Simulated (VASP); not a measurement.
# H2ClF in VASP: notebook

The runs below take H2ClF through single point, molecular dynamics, with PBE.

All numbers are computed with VASP 6.6.1; they aren't measurements. Logs are shortened: lines on timing, memory, paths and dates and some standing lists are left out, and cuts for length are marked.

## Step 1: Starting point

The cell holds a amorphous, 20 atoms: a = 8.206 Å, b = 8.206 Å, c = 8.206 Å, α = 90.00°, β = 90.00°, γ = 90.00°.

The cell was built by a generator and needn't be a form met in nature.

## Step 2: Single point, PBE

Input file INCAR:

```
ALGO     = Fast           # electronic algorithm
EDIFF    = 1E-7           # SCF threshold, eV
ENCUT    = 520            # plane-wave cutoff, eV
GGA      = PE             # functional
ISIF     = 2              # what is computed and relaxed
ISMEAR   = -1             # smearing method
LASPH    = T              # aspherical terms in the spheres
LCHARG   = T              # write CHGCAR
LELF     = T              # ELF
LREAL    = Auto         
LVHAR    = T            
LWAVE    = F              # write WAVECAR
NBANDS   = 56             # bands
NELM     = 100            # most SCF steps
PREC     = Accurate       # precision mode
SIGMA    = 0.02           # smearing width, eV
```

Input file KPOINTS:

```
k-points
0
Gamma
  1 1 1
```

Input file POSCAR:

```
H2ClF
1.0
    8.2056080000      0.0000000000      0.0000000000
    0.0000000000      8.2056080000      0.0000000000
    0.0000000000      0.0000000000      8.2056080000
F H Cl
5 10 5
Direct
    0.7581522295      0.6973036002      0.5987124903
    0.5077137489      0.0607267615      0.9454387780
    0.4076358510      0.4638413144     -0.0824923638
    0.7133170388      0.2533145624      0.5201564589
    0.7396404995     -0.0516719785      0.3916589727
    0.7586762614      0.6018688682      0.5396796922
    0.5489660242      0.1643632014      0.9737730586
    0.4723598788      0.5622496225     -0.0480281291
    0.6070116925      0.2662569306      0.5724743371
    0.6351631713     -0.0155747143      0.4344589700
    0.0030223233      0.4222478091      1.0244700941
    0.6988025750      0.6152134004      0.9250868430
    0.1448034076      0.3550864238      0.4310101092
    0.1682995337      0.8851629276     -0.1390634308
    0.7878392436      0.5670634035      0.2385807365
    0.0457248262      0.4247095401      0.8747675980
    0.6265592994      0.7437840072      0.9610744262
    0.2622231040      0.2474649045      0.3737078349
    0.1695303992      0.9176894631      0.0154284728
    0.9222229480      0.5471258193      0.3155890459
```

Potentials or basis: VASP PAW PBE potentials, release 64 (F, H, Cl).

The run is started by

```console
cat potpaw_PBE.64/F/POTCAR potpaw_PBE.64/H/POTCAR potpaw_PBE.64/Cl/POTCAR > POTCAR
mpirun -np 1 vasp_gam > vasp.out
```

OUTCAR:

```text
EDIFF = 1E-7
   ENCUT = 520
   GGA = PE
   ISIF = 2
   ISMEAR = -1
   LASPH = T
   LREAL = Auto
   NELM = 100
   PREC = Accurate

 ion  position               nearest neighbor table
   1  0.758  0.697  0.599-   6 0.92
   2  0.508  0.061  0.945-   7 0.94
   3  0.408  0.464  0.918-   8 1.01
   4  0.713  0.253  0.520-   9 0.98
   5  0.740  0.948  0.392-  10 0.97
   6  0.759  0.602  0.540-   1 0.92
[... 12 lines left out ...]
  19  0.170  0.918  0.015-  14 1.30
  20  0.922  0.547  0.316-  15 1.28

  LATTYP: Found a simple cubic cell.
 ALAT       =     8.2056080000

  Lattice vectors:

 A1 = (   8.2056080000,   0.0000000000,   0.0000000000)
 A2 = (   0.0000000000,   8.2056080000,   0.0000000000)
 A3 = (   0.0000000000,   0.0000000000,   8.2056080000)

Analysis of symmetry for initial positions (statically):
=====================================================================
 Subroutine PRICEL returns:
 Original cell was already a primitive cell.

 Routine SETGRP: Setting up the symmetry group for a
 simple cubic supercell.

 Subroutine GETGRP returns: Found  1 space group operations
 (whereof  1 operations were pure point group operations)
 out of a pool of 48 trial point group operations.

The static configuration has the point symmetry C_1 .

Analysis of symmetry for dynamics (positions and initial velocities):
=====================================================================
 Subroutine PRICEL returns:
 Original cell was already a primitive cell.

 Routine SETGRP: Setting up the symmetry group for a
 simple cubic supercell.

 Subroutine GETGRP returns: Found  1 space group operations
 (whereof  1 operations were pure point group operations)
 out of a pool of 48 trial point group operations.

The dynamic configuration has the point symmetry C_1 .

 Subroutine INISYM returns: Found  1 space group operations
 (whereof  1 operations are pure point group operations),
 and found     1 'primitive' translations

----------------------------------------------------------------------------------------

                                     Primitive cell

  volume of cell :     552.5000

  direct lattice vectors                    reciprocal lattice vectors
     8.205608000  0.000000000  0.000000000     0.121867874  0.000000000  0.000000000
     0.000000000  8.205608000  0.000000000     0.000000000  0.121867874  0.000000000
     0.000000000  0.000000000  8.205608000     0.000000000  0.000000000  0.121867874

  length of vectors
     8.205608000  8.205608000  8.205608000     0.121867874  0.121867874  0.121867874

  position of ions in fractional coordinates (direct lattice)
     0.758152229  0.697303600  0.598712490
     0.507713749  0.060726761  0.945438778
     0.407635851  0.463841314  0.917507636
     0.713317039  0.253314562  0.520156459
     0.739640499  0.948328021  0.391658973
     0.758676261  0.601868868  0.539679692
[... 12 lines left out ...]
     0.169530399  0.917689463  0.015428473
     0.922222948  0.547125819  0.315589046

  ion indices of the primitive-cell ions
   primitive index   ion index
                 1           1
                 2           2
                 3           3
                 4           4
                 5           5
                 6           6
[... 12 lines left out ...]
                19          19
                20          20

----------------------------------------------------------------------------------------

 KPOINTS: k-points

Automatic generation of k-mesh.
 Grid dimensions read from file:
 generate k-points for:    1    1    1

 Generating k-lattice:

  Cartesian coordinates                     Fractional coordinates (reciprocal lattice)
     0.121867874  0.000000000  0.000000000     1.000000000  0.000000000  0.000000000
     0.000000000  0.121867874  0.000000000     0.000000000  1.000000000  0.000000000
     0.000000000  0.000000000  0.121867874     0.000000000  0.000000000  1.000000000

  Length of vectors
     0.121867874  0.121867874  0.121867874

  Shift w.r.t. Gamma in fractional coordinates (k-lattice)
     0.000000000  0.000000000  0.000000000

 Subroutine IBZKPT returns following result:
 ===========================================

 Found      1 irreducible k-points:

 Following reciprocal coordinates:
            Coordinates               Weight
  0.000000  0.000000  0.000000      1.000000
   k-points           NKPTS =      1   k-points in BZ     NKDIM =      1   number of bands    NBANDS=     56
   number of dos      NEDOS =    301   number of ions     NIONS =     20
   total plane-waves  NPLWV = 262144
   dimension x,y,z NGX =    64 NGY =   64 NGZ =   64
   dimension x,y,z NGXF=   128 NGYF=  128 NGZF=  128
   ions per type =               5  10   5
   NGX,Y,Z   is equivalent  to a cutoff of  12.97, 12.97, 12.97 a.u.
   NGXF,Y,Z  is equivalent  to a cutoff of  25.93, 25.93, 25.93 a.u.
 SYSTEM =  unknown system
   PREC   = accura    normal or accurate (medium, high low for compatibility)
   ISTART =      0    job   : 0-new  1-cont  2-samecut
   ICHARG =      2    charge: 1-file 2-atom 10-const
   ISPIN  =      1    spin polarized calculation?
   LNONCOLLINEAR =      F non collinear calculations
   LSORBIT =      F    spin-orbit coupling
   LASPH  =      T    aspherical Exc in radial PAW
   ENCUT  =  520.0 eV  38.22 Ry    6.18 a.u.  15.26 15.26 15.26*2*pi/ulx,y,z
   NELM   =    100;   NELMIN=  2; NELMDL= -5     # of ELM steps
   EDIFF  = 0.1E-06   stopping-criterion for ELM
   LREAL  =      T    real-space projection
   EDIFFG = 0.1E-05   stopping-criterion for IOM
   NSW    =      0    number of steps for IOM
   IBRION =     -1    ionic relax: 0-MD 1-quasi-New 2-CG
   NFREE  =      0    steps in history (QN), initial steepest desc. (CG)
   ISIF   =      2    stress and relaxation
   ISYM   =      2    0-nonsym 1-usesym 2-fastsym
   POTIM  = 0.5000    time-step for ionic-motion
   TEBEG  =    0.0;   TEEND  =   0.0 temperature during run
   PSTRESS=    0.0 pullay stress
   NELECT =      80.0000    total number of electrons
   NUPDOWN=      -1.0000    fix difference up-down
   EMIN   =  10.00;   EMAX   =-10.00  energy-range for DOS
   EFERMI =   0.00;   METHOD = LEGACY
   ISMEAR =    -1;   SIGMA  =   0.02  broadening in eV -4-tet -1-fermi 0-gaus
   EFERMI_NEDOS =   21; number of points for ismear=-14 and -15
   IALGO  =     68    algorithm
   IMIX   =      4    mixing-type and parameters
     AMIX     =   0.40;   BMIX     =  1.00
     AMIX_MAG =   1.60;   BMIX_MAG =  1.00
  volume/ion in A,a.u.               =      27.63       186.42
  Fermi-wavevector in a.u.,A,eV,Ry     =   0.859661  1.624524 10.054945  0.739018
  Thomas-Fermi vector in A             =   1.977050
   LORBIT       =      0    0 simple, 1 ext, 2 COOP (PROOUT), +10 PAW based schemes
   GGA     = PE    functional components
   LHFCALC =     F    Hartree Fock is set to
   AEXX    =    0.0000 exact exchange contribution
   IVDW    =     0    specifies the selected vdW correction
   LEPSILON=     F    determine dielectric tensor
   LRPA    =     F    only Hartree local field effects (RPA)
 non-spin polarized calculation
 RMM-DIIS sequential band-by-band and
  energy-cutoff  :      520.00
  volume of cell :      552.50
 maximum number of plane-waves:      7398
 NGX is ok and might be reduce to    64
   NGX = 31   NGY = 31   NGZ = 31

 number of electron      79.9999993 magnetization

 Free energy of the ion-electron system (eV)
  ---------------------------------------------------
  ext. energy  EPLUGINS =         0.00000000
  ---------------------------------------------------
  free energy    TOTEN  =       -69.91897912 eV

  energy without entropy =      -69.91897912  energy(sigma->0) =      -69.91897912

 E-fermi :  -4.3547     XC(G=0):  -5.0561

 val. band max:       -4.9330008809   @ k =   0.0000   0.0000   0.0000
 cond. band min:      -0.2991013908   @ k =   0.0000   0.0000   0.0000
 fundamental gap:      4.6338994901
 Fermi energy:        -4.3547169899

 k-point     1 :       0.0000    0.0000    0.0000
  band No.  band energies     occupation
      1     -27.6273      2.00000
      2     -27.4841      2.00000
      3     -27.3775      2.00000
      4     -26.7056      2.00000
      5     -26.6166      2.00000
      6     -19.6368      2.00000
[... 44 lines left out ...]
     51       3.4480      0.00000
     52       3.7886      0.00000
 [bands above 52 left out]

------------------------ aborting loop because EDIFF is reached ----------------------------------------

  FORCE on cell =-STRESS in cart. coord.  units (eV):
  Direction    XX          YY          ZZ          XY          YZ          ZX
  --------------------------------------------------------------------------------------
  -------------------------------------------------------------------------------------
  Total       -2.9391162      0.4843974      0.4041694      0.4606317     -0.2158757      0.9110966
  in kB       -8.5230500      1.4046886      1.1720381      1.3357712     -0.6260110      2.6420603
  external PRESSURE =      -1.9821078 kB  Pullay stress =       0.0000000 kB

 VOLUME and BASIS-vectors are now :
 -----------------------------------------------------------------------------
  energy-cutoff  :      520.00
  volume of cell :      552.50
      direct lattice vectors                 reciprocal lattice vectors
     8.205608000  0.000000000  0.000000000     0.121867874  0.000000000  0.000000000
     0.000000000  8.205608000  0.000000000     0.000000000  0.121867874  0.000000000
     0.000000000  0.000000000  8.205608000     0.000000000  0.000000000  0.121867874

 POSITION                                       TOTAL-FORCE (eV/Angst)
 -----------------------------------------------------------------------------------
      6.22110      5.72180      4.91280        -0.246649      0.906493      1.083676
      4.16610      0.49830      7.75790         0.223767      0.441891     -0.002203
      3.34490      3.80610      7.52871         1.204034      1.141399      0.574759
      5.85320      2.07860      4.26820        -1.775999      0.365702      0.871611
      6.06920      7.78161      3.21380        -1.543385      0.455832      0.271483
      6.22540      4.93870      4.42840         0.208523     -1.034179     -0.717969
[... 12 lines left out ...]
      1.39110      7.53020      0.12660        -0.176504     -0.133619     -0.239158
      7.56740      4.48950      2.58960         0.231986     -0.047266     -0.152204
 -----------------------------------------------------------------------------------
    total drift:                               -0.006237     -0.002370     -0.000729

  FREE ENERGIE OF THE ION-ELECTRON SYSTEM (eV)
  ---------------------------------------------------
  free  energy   TOTEN  =       -69.9189791195 eV

  energy  without entropy=      -69.9189791195  energy(sigma->0) =      -69.91897912
```

Wall time 44 s (1 thread of Intel Xeon 6975P-C (Granite Rapids), shared host); peak memory 0.52 GiB.

What came out:

```
Free energy            : -69.9190 eV
Pressure               : -0.2 GPa
Largest force          : 2.354 eV/Å
Band gap on the k mesh : 4.63 eV, direct
```

Forces on the atoms (eV/Å):
```
F   -0.247  0.906  1.084
F    0.224  0.442 -0.002
F    1.204  1.141  0.575
F   -1.776  0.366  0.872
F   -1.543  0.456  0.271
H    0.209 -1.034 -0.718
H   -0.223 -0.144 -0.064
H   -1.218 -1.252 -0.582
H    1.518 -0.132 -0.721
H    1.647 -0.490 -0.559
H    0.040 -0.018  0.337
H    1.032 -1.084 -0.547
H    1.599 -1.562 -0.738
H    0.002  0.065  0.308
H   -0.207  0.109 -0.117
Cl  -0.246 -0.025 -0.351
Cl  -0.583  0.987  0.559
Cl  -1.486  1.450  0.785
Cl  -0.177 -0.134 -0.239
Cl   0.232 -0.047 -0.152
```

Levels at points of the mesh, in eV from the valence-band top:
| k point | band 37 | band 38 | band 39 | band 40 | band 41 | band 42 | band 43 | band 44 |
| --- | --- | --- | --- | --- | --- | --- | --- | --- |
| (0.00, 0.00, 0.00) | -0.48 | -0.29 | -0.09 | 0.00 | 4.63 | 5.74 | 6.28 | 6.65 |

## Step 3: Single point, PBE

Input file INCAR:

```
PREC     = Accurate       # precision mode
ENCUT    = 520            # plane-wave cutoff, eV
EDIFF    = 1E-7           # SCF threshold, eV
ISMEAR   = -1             # smearing method
SIGMA    = 0.02           # smearing width, eV
LREAL    = Auto         
LASPH    = T              # aspherical terms in the spheres
NELM     = 100            # most SCF steps
ALGO     = Normal         # electronic algorithm
ISIF     = 2              # what is computed and relaxed
LWAVE    = F              # write WAVECAR
LCHARG   = F              # write CHGCAR
GGA      = PE             # functional
NBANDS   = 56             # bands
```

Input file KPOINTS:

```
regular mesh
0
Gamma
  1 1 1
```

Input file POSCAR:

```
H2ClF
1.0
    8.2056080000      0.0000000000      0.0000000000
    0.0000000000      8.2056080000      0.0000000000
    0.0000000000      0.0000000000      8.2056080000
F H Cl
5 10 5
Direct
    0.7654764888      0.7044572444      0.6042331050
    0.5106873251      0.0559617276      0.9508009644
    0.4069046438      0.4749800380     -0.0905234566
    0.7036651032      0.2538385943      0.5183284407
    0.7412125951     -0.0482962384      0.3856386998
    0.7433330961      0.6645455157      0.5058247969
    0.5466870950      0.1498731112      0.9968792075
    0.4749922248      0.5840152247     -0.0649068296
    0.6290575909      0.3279342615      0.5700004192
    0.6620837847     -0.0149044410      0.4585766222
   -0.0308447589      0.4245876722      1.0129779536
    0.7231517762      0.6054395969      0.9813898007
    0.1543822225      0.3822873332      0.3784363084
    0.1237202655      0.8422045021     -0.1355780096
    0.7894478995      0.5679164786      0.2317561356
    0.0481865573      0.4273418862      0.8707093978
    0.6231226254      0.7433330961      0.9605991415
    0.2625155869      0.2647213954      0.3802643265
    0.1735032919      0.9108404886      0.0110168558
    0.9217232897      0.5428970041      0.3183798202
```

Potentials or basis: VASP PAW PBE potentials, release 64 (F, H, Cl).

The run is started by

```console
cat potpaw_PBE.64/F/POTCAR potpaw_PBE.64/H/POTCAR potpaw_PBE.64/Cl/POTCAR > POTCAR
mpirun -np 1 vasp_gam > vasp.out
```

It took 39 s on 1 thread of Intel Xeon 6975P-C (Granite Rapids), shared host; peak memory 0.53 GiB.

It converged, with:

```
Free energy            : -69.4283 eV
Pressure               : -0.5 GPa
Largest force          : 3.681 eV/Å
Band gap on the k mesh : 4.14 eV, direct
```

Forces in eV/Å, atoms in the order of the input:
```
F    0.438  1.138  3.473
F   -0.540 -1.479 -0.885
F    1.674  2.188  0.579
F   -0.811  0.739  0.505
F    0.513 -0.430 -0.863
H   -0.429 -1.097 -3.107
H    0.534  1.758  0.803
H   -1.725 -2.451 -0.692
H    0.618 -0.722 -0.372
H   -0.456  0.459  0.661
H    0.775 -0.054 -1.071
H   -1.288  2.043 -0.607
H    0.508 -0.613 -0.015
H    0.669  0.922  2.054
H    0.578 -0.083  0.363
Cl  -0.930 -0.021  1.099
Cl   1.755 -1.955  0.644
Cl  -0.318  0.458  0.031
Cl  -0.849 -1.013 -2.017
Cl  -0.716  0.211 -0.583
```

Stress tensor (GPa, compression positive):
```
-0.59  0.44 -0.18
 0.44 -0.80  0.19
-0.18  0.19  0.00
```

Levels at points of the mesh, in eV from the valence-band top:
```csv
k point,band 38,band 39,band 40,band 41,band 42,band 43
"(0.00, 0.00, 0.00)",-0.23,-0.07,0.00,4.14,5.41,5.70
```

Expect the measured gap to be larger: semilocal functionals such as PBE lack the derivative discontinuity.

## Step 4: Single point, PBE

Input file INCAR:

```
PREC = Accurate
ENCUT = 520
EDIFF = 1E-7
ISMEAR = -1
SIGMA = 0.02
LREAL = Auto
LASPH = True
NELM = 100
ALGO = Fast
ISIF = 2
LWAVE = False
LCHARG = False
GGA = PE
NBANDS = 56
```

Input file KPOINTS:

```
Automatic mesh
0
Gamma
  1 1 1
```

Input file POSCAR:

```
H2ClF
1.0
    8.2056080000      0.0000000000      0.0000000000
    0.0000000000      8.2056080000      0.0000000000
    0.0000000000      0.0000000000      8.2056080000
F H Cl
5 10 5
Direct
    0.7621373090      0.7115499546      0.6044280936
    0.5145017895      0.0628594493      0.9532992558
    0.3963143255      0.4785507667     -0.1045504489
    0.6921242155      0.2537167264      0.5101632932
    0.7572625941     -0.0341961254      0.3838350552
    0.7708386752      0.6802177243      0.4869596500
    0.6144578196      0.1054888315      0.9987925331
    0.3925973554      0.5359505353     -0.0014867881
    0.6320067934      0.2979182042      0.5916319668
    0.6546985915      0.0269571737      0.3825554426
   -0.0582894040      0.5077868697      0.9641089362
    0.7543865122      0.6310074768      0.9749551770
    0.1918809673      0.3740856253      0.4057956461
    0.0391805214      0.8410223837     -0.0722310888
    0.8052297892      0.5065316306      0.2103683237
    0.0586793812      0.4214069207      0.8763396935
    0.6199906210      0.7421387909      0.9580764765
    0.2619306211      0.2504994145      0.3725257166
    0.1722724264      0.9123760238      0.0017061502
    0.9197246566      0.5501115822      0.3207684306
```

The run is started by

```console
cat potpaw_PBE.64/F/POTCAR potpaw_PBE.64/H/POTCAR potpaw_PBE.64/Cl/POTCAR > POTCAR
mpirun -np 1 vasp_gam > vasp.out
```

Wall time 40 s (1 thread of Intel Xeon 6975P-C (Granite Rapids), shared host); peak memory 0.55 GiB.

The run converged. Its results:

```yaml
Free_energy: -68.9724 eV
Pressure: -0.9 GPa
Largest_force: 3.415 eV/Å
Band_gap_on_the_k_mesh: 3.83 eV, direct
```

Forces in eV/Å, atoms in the order of the input:
```
F    0.003 -0.694 -1.850
F    1.103  0.810  0.553
F    0.118  0.294  1.150
F    1.041 -0.726 -1.557
F   -1.650  0.769 -0.426
H    0.021  0.682  2.151
H   -1.142 -0.575 -0.564
H    0.054 -0.554 -1.321
H   -1.220  0.880  1.597
H    1.742 -0.837  0.275
H    1.735 -1.283 -1.310
H   -2.401  1.880 -0.463
H   -1.625  2.806  0.791
H    1.747  0.964  0.922
H    1.082  0.336  1.240
Cl  -1.990  1.194  1.261
Cl   2.636 -1.784  0.580
Cl   1.689 -2.864 -0.777
Cl  -1.783 -0.955 -0.954
Cl  -1.160 -0.343 -1.297
```

Stress tensor (GPa, compression positive):
```
-1.76  0.06 -0.96
 0.06  0.25 -0.33
-0.96 -0.33 -1.13
```

Levels at points of the mesh, in eV from the valence-band top:
```csv
k point,band 36,band 37,band 38,band 39,band 40,band 41,band 42,band 43,band 44,band 45
"(0.00, 0.00, 0.00)",-0.39,-0.33,-0.11,-0.02,0.00,3.83,5.47,5.81,6.63,6.87
```

[end of part 1 of 2]
